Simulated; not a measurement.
An input for a plane-wave PAW code:

```yaml
crystal:
  lattice:
    - [0.0, 2.4817732897, 2.4817732897]
    - [2.4817732897, 0.0, 2.4817732897]
    - [2.4817732897, 2.4817732897, 0.0]
  atoms:
    - { symbol: Eu, position: [0.5, 0.5, 0.5], spin: 6.54 }
    - { symbol: "N", position: [0.0, 0.0, 0.0] }
basis:
  ecutwfc: 420
  ecutrho_ratio: 4
kpoints:
  mp_grid: { grid: [10, 10, 10] }
hamiltonian:
  xc: pbe
  hubbard:
    sites:
      - { species: Eu, l: f, u_eff: 6.0, starting_ns: start.occupation_matrices }
    ns_hold: { iters: 6 }
scf:
  occupations: { method: gaussian, width: 0.05 }
  lower_state_search: "off"
output:
  forces: true
  stress: true
  eigenvalues: true
  populations: true
  hubbard: { sites: [{ species: Eu, l: f }] }
magnetization:
  spin_polarized: true
```

Launched as:
```sh
dft run input.yaml --threads 2 --pin off --max-ram 2662MiB --backend cpu --events-out ev --progress --plain --runs-dir out
```

The file start.occupation_matrices holds the open shells' occupation matrices from the run at the neighbouring geometry.

The start was a prototype's sites filled with these elements; the Crystallography Open Database holds the compound in this structure.

Predict the main results.

Pressure 6.4 GPa, gap on the mesh zero (metallic), site spin moments Eu 5.94; N -0.17 μB (PBE+U, scalar-relativistic).

The output:

```
Eu: projections on atomic orbitals take those of the free atom [Kr 4d10] 4f7 5s2 5p6 5d0 6s2, of charge +0.00 (hamiltonian.pseudopotentials.projection_atoms); the dataset's partial waves leave at most 1.0e-3 of an orbital's norm unspanned inside its sphere
N: projections on atomic orbitals take those of the free atom [He] 2s2 2p3, of charge +0.00 (hamiltonian.pseudopotentials.projection_atoms); the dataset's partial waves leave at most 9.3e-9 of an orbital's norm unspanned inside its sphere
hamiltonian.hubbard.sites[].starting_ns: atoms 0 take their starting occupation matrices from start.occupation_matrices, whose run converged
Pseudopotentials: kind: paw
Pseudopotential: Eu, paw, valence charge 17, recommended cutoff 420 eV (normal), Eu.paw
Pseudopotential: N, paw, valence charge 5, recommended cutoff 420 eV (normal), N.paw
Crystal: 2 atoms, lattice volume = 30.571 Å³
Basis set: ecut = 420 eV, 609 PW (Γ), exchange–correlation on 48×48×48 points (8 copies of the dense FFT grid, shifted against one another)
Bands: 19, of which v1, the nominal top of the filled ones, is band 11 counted from 1 (10 counted from 0)
Symmetry: 12 space group operations
k-points: 116 of 1000
Initial density: superposition of atomic densities (chi_scale 0.1, normalization cell)
Starting moments: Σ|m| = 6.54 μB on 1 of 2 sites
Initial wavefunctions: pseudopotential atomic-orbital guess
Functional: x = pbe(κ = 0.804, μ = 0.21951), c = pbe(β = 0.06672)
```

```
SCF iter   1: F=—  HF=-9151.897968 eV  |F-HF|=—  |Δ(HF+E_count)|=         —  Δρ=3.08e-1 (↑2.30e-1 ↓3.08e-1)  dr2=1.36e1  dr2_m=1.84e1  M=6.000 μB ∫|m|=6.283 μB
SCF iter   2: F=—  HF=-9144.095438 eV  |F-HF|=—  |Δ(HF+E_count)|=    7.80e0  Δρ=6.08e-2 (↑6.08e-2 ↓5.29e-2)  dr2=1.19e0  dr2_m=5.44e-1  M=6.045 μB ∫|m|=6.511 μB
SCF iter   3: F=—  HF=-9145.735117 eV  |F-HF|=—  |Δ(HF+E_count)|=    1.64e0  Δρ=2.80e-2 (↑2.80e-2 ↓1.34e-2)  dr2=3.15e-1  dr2_m=3.18e-2  M=6.000 μB ∫|m|=6.342 μB
SCF iter   4: F=—  HF=-9149.377992 eV  |F-HF|=—  |Δ(HF+E_count)|=    3.64e0  Δρ=8.43e-2 (↑8.43e-2 ↓3.34e-2)  dr2=4.06e0  dr2_m=3.23e-1  M=6.294 μB ∫|m|=6.758 μB
SCF iter   5: F=—  HF=-9150.446407 eV  |F-HF|=—  |Δ(HF+E_count)|=    1.07e0  Δρ=1.45e-2 (↑1.30e-2 ↓1.45e-2)  dr2=1.87e-1  dr2_m=1.28e-2  M=6.000 μB ∫|m|=6.428 μB
SCF iter   6: F=—  HF=-9150.881492 eV  |F-HF|=—  |Δ(HF+E_count)|=   4.35e-1  Δρ=9.61e-3 (↑5.05e-3 ↓9.61e-3)  dr2=1.42e-2  dr2_m=1.08e-2  M=6.000 μB ∫|m|=6.374 μB
Mixer restart at iter 6: flushing history
spin-set hold released at iteration 6 (site moments contracting): the magnetisation degrees of freedom join the quasi-Newton model from the next iteration; the mixer history was flushed
SCF iter   7: F=—  HF=-9151.089851 eV  |F-HF|=—  |Δ(HF+E_count)|=   2.08e-1  Δρ=7.86e-3 (↑4.17e-3 ↓7.86e-3)  dr2=5.44e-3  dr2_m=8.79e-3  M=6.000 μB ∫|m|=6.361 μB
Mixer restart at iter 7: flushing history
...
SCF iter  11: F=—  HF=-9151.294449 eV  |F-HF|=—  |Δ(HF+E_count)|=   3.94e-6  Δρ=2.19e-4 (↑2.19e-4 ↓9.57e-5)  dr2=3.40e-5  dr2_m=1.31e-6  M=6.000 μB ∫|m|=6.339 μB
SCF iter  12: F=—  HF=-9151.294444 eV  |F-HF|=—  |Δ(HF+E_count)|=   5.23e-6  Δρ=3.32e-5 (↑3.22e-5 ↓3.32e-5)  dr2=7.53e-7  dr2_m=8.98e-8  M=6.000 μB ∫|m|=6.339 μB
SCF iter  13: F=—  HF=-9151.294445 eV  |F-HF|=—  |Δ(HF+E_count)|=   5.82e-7  Δρ=1.48e-5 (↑1.48e-5 ↓1.34e-5)  dr2=1.32e-7  dr2_m=1.16e-8  M=6.000 μB ∫|m|=6.339 μB
SCF iter  14: F=-9151.294445 eV  HF=-9151.294445 eV  |F-HF|=3.63e-9  |Δ(HF+E_count)|=   1.24e-7  Δρ=4.63e-6 (↑4.63e-6 ↓2.95e-6)  dr2=1.17e-8  dr2_m=1.36e-9  M=6.000 μB ∫|m|=6.339 μB
```

```
SCF 1 converged in 14 iterations: F = -9151.294445 eV  dr2 = 1.17e-8
SCF converged after 14 iterations
Magnetization: 6.0000 μB (14.0000 up, 8.0000 down)
Absolute magnetization: 6.3387 μB (∫|ρ↑−ρ↓|, with the PAW one-centre terms)
Per-site moments (μB) at R_I (Å): [(5.94053, 1.02373), (-0.16770, 1.02373)]
Free energy (F): -9151.294445 eV
E sigma→0 (E₀):  -9151.294418 eV
Entropy (-TS):   -0.000053 eV (-0.026 meV/atom)
Fermi energy:    14.631661 eV
--- Per-component energies (eV) ---
  E_band       = 56.577635
  E_kinetic    = 504.778138
  E_local      = -1659.932734  (includes V_loc(G=0)·N_el)
  E_nonlocal   = 468.240601
  E_hartree    = 630.785452
  E_xc         = -250.126612
  E_vxc        = -295.626229  (∫ρ·V_xc dr)
  E_hubbard    = 0.416198  (on-site DFT+U / exact-exchange correction)
  E_vhub       = -17.421137  (the Hubbard potential's part of the band-sum identity)
  E_paw        = -6488.471260  (= ΣΔE_a)
  E_vpaw       = -205.032171  (= ΣTr[D̂ρ^β])
  E_aug_tail   = 0.000092  (compensation charges beyond the density's cutoff)
  E_ewald      = -2356.984267
  E_smearing   = -0.000053  (= −TS)
--- Specified on-site occupations, and those of the state reported ---
  electrons in the specified blocks: 6.0856 specified, 6.0845 found
  site 0 (l=f) ↑: largest change of an orbital's occupation 0.0026; electrons 6.0333 specified, 6.0305 found; spectral distance 0.0026
  site 0 (l=f) ↓: largest change of an orbital's occupation 0.0005; electrons 0.0523 specified, 0.0540 found; spectral distance 0.0008
--- Forces (eV/Å), atoms counted from 1 ---
  atom   1  Eu     0.00000000     0.00000000     0.00000000
  atom   2  N      0.00000000     0.00000000     0.00000000
--- Stress (GPa, compression-positive) ---
        6.365669      -0.634374      -0.634374
       -0.634374       6.365669      -0.634374
       -0.634374      -0.634374       6.365669
  P = ⅓ Tr σ = 6.3657 GPa (63.657 kbar)
--- Band table (eV; the first three rows and the last of 232) ---
  k-point 0 ↑: bands = ["-27.2614", "-5.2049", "-5.2049", "-5.1744", "1.7400", "8.8196", "8.8196", "9.0589", "9.1481", "9.3605", "9.3605", "13.7244", "15.0008", "15.0008", "16.0715", "17.1401", "17.1401", "17.1698", "18.2685"]
  k-point 1 ↑: bands = ["-27.2500", "-5.3608", "-5.2152", "-5.1877", "1.9326", "8.8176", "8.8372", "9.0430", "9.1610", "9.3445", "9.3630", "13.5302", "14.3096", "14.5389", "15.7644", "17.3350", "17.4266", "17.4644", "18.9040"]
  k-point 2 ↑: bands = ["-27.2199", "-5.7433", "-5.2421", "-5.2151", "2.4036", "8.8284", "8.8841", "9.0075", "9.1972", "9.3089", "9.3726", "12.8514", "13.2485", "13.6587", "15.3990", "17.7085", "18.1535", "18.1911", "20.1811"]
  k-point 115 ↓: bands = ["-24.4683", "-4.9283", "-3.3010", "-3.3010", "3.7668", "10.5756", "12.0959", "12.0959", "18.5193", "19.5850", "19.5850", "19.6984", "19.7497", "19.7497", "19.8247", "20.3017", "21.6685", "21.6685", "22.6105"]
--- Löwdin populations: 2 sites ---
  site symbol       q [e]    m [muB]
     0     Eu     16.4465     6.1645
     1      N      5.5048    -0.1920
--- Occupation matrices: 1 shell (run DFT+U table (all-electron-ortho-atomic); ε = 2.02e-3) ---
  Eu0 f_4F up     Tr n = 6.0305  λ = 0.060 0.994 0.994 0.995 0.996 0.996 0.996
  Eu0 f_4F dn     Tr n = 0.0540  λ = 0.001 0.005 0.005 0.005 0.012 0.012 0.015
```

Cost: 9 s on 2 threads of Arm Neoverse V1, with other jobs on the host, peak memory 0.43 GiB.

Open d and f shells can converge to several self-consistent states; this is the one that the run reached. Spin–orbit coupling, which matters for such heavy elements, is left out. The order of the orbitals lowers the symmetry, along an axis that is one of several equivalent ones. Site moments are of spin, integrated over atomic spheres. For an f⁶ shell, the formal count of Eu here, Hund's rules give L = S = 3 and J = 0, a non-magnetic ion. Spin-polarised DFT, with or without U, favours a large spin moment instead, a known failure, so moments and magnetic energies here aren't predictions.
